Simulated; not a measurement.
## Structure search for NbAl₂B₃

Level of theory: DFT PBE, scalar-relativistic, plane waves, PAW. All cells share a 420 eV cutoff and Γ-centred k meshes spaced at most about 0.3 Å⁻¹ (about 0.25 or finer for metals, 2π included). No spin polarisation.

The zero of energy is the elements' standard structures at the same level; no fitted shifts are applied.

Temperature and zero-point effects are left out. Only the structures computed here compete, so a lower one can exist.

Invented guesses were relaxed alike, and ends that match in structure were merged. ΔE counts from the first row. Coordination counts B atoms around Al and Nb (those within 1.25 times the shortest such distance or 1.15 times the sum of covalent radii; a plus sign parts nearer from farther groups; the shortest distance is added where it is long for a bond; a slash parts the counts of unlike sites). The ends were matched against large subsets of the Crystallography Open Database and the Materials Project, so a missing match doesn't prove that a structure is unreported.

| # | reached from | type and space group | atoms | Å³/atom | coordination | ΔE (meV/atom) | gap on mesh (eV) | in databases |
| --- | --- | --- | --- | --- | --- | --- | --- | --- |
| 1 | CeGa2Cu3 type (Cmmm) | Cmmm (No. 65) | 6 | 10.9 | Nb 4+4, Al 6 | 0 | 0.00 | no match |
| 2 | random cell | P4mm (No. 99) | 6 | 11.2 | Nb 1 from 3.0 Å, Al 4/4+4 | 82 | 0.00 | no match |
| 3 | Sr2AlGa3 type (P-6m2) | P-6m2 (No. 187) | 6 | 12.7 | Nb 3, Al 6+3 from 2.6 Å | 499 | 0.00 | no match |
| 4 | CeB2Rh3 type (P6/mmm) | P6/mmm (No. 191) | 6 | 10.8 | Nb 12, Al 6 | 563 | 0.00 | no match |
| 5 | random cell | P6/mmm (No. 191) | 6 | 14.6 | Nb 2, Al 2 | 1347 | 0.00 | no match |

The lowest: Space group Cmmm (No. 65), orthorhombic, a = 4.908 Å, b = 8.946 Å, c = 2.968 Å. Al has 4 B at 2.35 Å, 2 Al at 2.45 Å, 2 B at 2.55 Å, 4 Nb at 2.95 Å and 2 Al at 2.97 Å; Nb is surrounded by 4 B at 2.61 Å, 4 B at 2.87 Å, 8 Al at 2.95 Å and 2 Nb at 2.97 Å; B on a site of symmetry m2m is surrounded by 3 B at 1.73–1.78 Å, 4 Al at 2.35 Å and 2 Nb at 2.61 Å; around B on a site of symmetry mmm lie 4 B at 1.73 Å, 4 Al at 2.55 Å and 4 Nb at 2.87 Å. Its energy over the elements is +0.13 eV/atom. A positive value: parting into the elements would lower its energy. An observed structure of this formula, if there is one, may be missing.

```cif
data_structure
_symmetry_space_group_name_H-M 'Cmmm'
_symmetry_Int_Tables_number 65
_cell_length_a 4.9083
_cell_length_b 8.9461
_cell_length_c 2.9684
_cell_angle_alpha 90.000
_cell_angle_beta 90.000
_cell_angle_gamma 90.000
_cell_volume 130.35
loop_
_atom_site_label
_atom_site_type_symbol
_atom_site_symmetry_multiplicity
_atom_site_Wyckoff_symbol
_atom_site_fract_x
_atom_site_fract_y
_atom_site_fract_z
_atom_site_occupancy
Al1 Al 4 f 0.25000 0.25000 0.50000 1
Nb1 Nb 2 b 0.50000 0.00000 0.00000 1
B1 B 4 i 0.50000 0.40056 0.00000 1
B2 B 2 d 0.00000 0.00000 0.50000 1
```

The second: Space group P4mm (No. 99), tetragonal, a = 2.915 Å, c = 7.878 Å. Al on its first site has 4 B at 2.34 Å, 4 B at 2.56 Å, 4 Nb at 2.76 Å and 4 Al at 2.91 Å; Al on its second site is surrounded by 4 B at 2.34 Å, 4 Al at 2.91 Å and 4 Nb at 2.95 Å; around Nb lie 4 Al at 2.76 Å, 4 Nb at 2.91 Å, 4 Al at 2.95 Å and 1 B at 2.95 Å; B on a site of symmetry 2mm has 2 B at 1.76 Å, 4 B at 2.06 Å, 2 Al at 2.34 Å and 2 Al at 2.56 Å; 1 more site not described. Counting B atoms around Al and Nb, the first has Nb 4+4, Al 6 and the second has Nb 1 from 3.0 Å, Al 4/4+4. The first holds B–B chains (shortest 1.73 Å); the second holds B–B nets (shortest 1.76 Å). Cells relaxed within their symmetry can be saddle points.

```
Al Nb B
1.0
     2.91454    0.00000    0.00000
     0.00000    2.91454    0.00000
     0.00000    0.00000    7.87830
Al Nb B
2 1 3
Direct
  0.00000 0.00000 0.88892
  0.00000 0.00000 0.38937
  0.50000 0.50000 0.12178
  0.00000 0.50000 0.62228
  0.50000 0.00000 0.62228
  0.50000 0.50000 0.74705
```

Some types were kept out of the candidates beforehand, so the set may lack a known form.
